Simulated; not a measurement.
All numbers below come from DFT PBE, scalar-relativistic, plane waves, PAW. All cells share a 420 eV cutoff and Γ-centred k meshes spaced at most about 0.3 Å⁻¹ (about 0.25 or finer for metals, 2π included). No spin polarisation.

These are static total energies at zero pressure.

Question: Order these relaxed structures of HfO3 by energy, lowest first, with the energy over the lowest of them.
A.

```cif
data_structure
_symmetry_space_group_name_H-M 'P4/mmm'
_symmetry_Int_Tables_number 123
_cell_length_a 3.2867
_cell_length_b 3.2867
_cell_length_c 4.0511
_cell_angle_alpha 90.000
_cell_angle_beta 90.000
_cell_angle_gamma 90.000
_cell_volume 43.76
loop_
_atom_site_label
_atom_site_type_symbol
_atom_site_symmetry_multiplicity
_atom_site_Wyckoff_symbol
_atom_site_fract_x
_atom_site_fract_y
_atom_site_fract_z
_atom_site_occupancy
Hf1 Hf 1 a 0.00000 0.00000 0.00000 1
O1 O 2 h 0.50000 0.50000 0.81267 1
O2 O 1 b 0.00000 0.00000 0.50000 1
```

B.

```cif
data_structure
_symmetry_space_group_name_H-M 'P2_1/m'
_symmetry_Int_Tables_number 11
_cell_length_a 4.0851
_cell_length_b 3.2388
_cell_length_c 7.8505
_cell_angle_alpha 90.000
_cell_angle_beta 96.090
_cell_angle_gamma 90.000
_cell_volume 103.28
loop_
_atom_site_label
_atom_site_type_symbol
_atom_site_symmetry_multiplicity
_atom_site_Wyckoff_symbol
_atom_site_fract_x
_atom_site_fract_y
_atom_site_fract_z
_atom_site_occupancy
Hf1 Hf 2 e 0.28025 0.75000 0.64884 1
O1 O 2 e 0.87285 0.75000 0.19913 1
O2 O 2 e 0.24147 0.25000 0.45767 1
O3 O 2 e 0.49484 0.25000 0.80144 1
```

C.

```cif
data_structure
_symmetry_space_group_name_H-M 'P6_3/mcm'
_symmetry_Int_Tables_number 193
_cell_length_a 4.4846
_cell_length_b 4.4846
_cell_length_c 6.0213
_cell_angle_alpha 90.000
_cell_angle_beta 90.000
_cell_angle_gamma 120.000
_cell_volume 104.87
loop_
_atom_site_label
_atom_site_type_symbol
_atom_site_symmetry_multiplicity
_atom_site_Wyckoff_symbol
_atom_site_fract_x
_atom_site_fract_y
_atom_site_fract_z
_atom_site_occupancy
Hf1 Hf 2 b 0.00000 0.00000 0.00000 1
O1 O 6 g 0.32937 0.00000 0.25000 1
```

D.

```cif
data_structure
_symmetry_space_group_name_H-M 'Cmcm'
_symmetry_Int_Tables_number 63
_cell_length_a 6.1406
_cell_length_b 6.2896
_cell_length_c 3.9343
_cell_angle_alpha 90.000
_cell_angle_beta 90.000
_cell_angle_gamma 90.000
_cell_volume 151.95
loop_
_atom_site_label
_atom_site_type_symbol
_atom_site_symmetry_multiplicity
_atom_site_Wyckoff_symbol
_atom_site_fract_x
_atom_site_fract_y
_atom_site_fract_z
_atom_site_occupancy
Hf1 Hf 4 c 0.50000 0.77459 0.25000 1
O1 O 4 c 0.50000 0.38887 0.25000 1
O2 O 8 g 0.30451 0.11971 0.25000 1
```

E.

```cif
data_structure
_symmetry_space_group_name_H-M 'P-6m2'
_symmetry_Int_Tables_number 187
_cell_length_a 3.8306
_cell_length_b 3.8306
_cell_length_c 4.0568
_cell_angle_alpha 90.000
_cell_angle_beta 90.000
_cell_angle_gamma 120.000
_cell_volume 51.55
loop_
_atom_site_label
_atom_site_type_symbol
_atom_site_symmetry_multiplicity
_atom_site_Wyckoff_symbol
_atom_site_fract_x
_atom_site_fract_y
_atom_site_fract_z
_atom_site_occupancy
Hf1 Hf 1 a 0.00000 0.00000 0.00000 1
O1 O 1 b 0.00000 0.00000 0.50000 1
O2 O 2 h 0.33333 0.66667 0.18707 1
```

Answer: B (0 meV/atom), D (583 meV/atom), C (834 meV/atom), E (918 meV/atom), A (968 meV/atom). Forms: B P2_1/m; D Cmcm; C P6_3/mcm; E P-6m2; A P4/mmm. Counting O atoms around Hf (those within 1.25 times the shortest such distance or 1.15 times the sum of covalent radii, 1.27 where that leaves under three; a plus sign parts nearer from farther groups): B has Hf 8; D has Hf 11; C has Hf 6; E has Hf 2+6; A has Hf 2+8. B holds O–O pairs (shortest 1.50 Å, as in peroxide); E holds O–O pairs (shortest 1.52 Å, as in peroxide); A holds O–O pairs (shortest 1.52 Å, as in peroxide) (bonds between like non-metal atoms; other contacts aren't counted). All come from invented guesses.

No dispersion correction is applied, so the spacing and binding between layers, chains or molecules are poorly described (P2_1/m, P6_3/mcm), and this can change margins and order among such cells. Spin–orbit coupling, which can matter for Hf, is left out. Cells relaxed within their symmetry can be saddle points. Some candidate types were left out of the draw beforehand, so a known form may be missing.
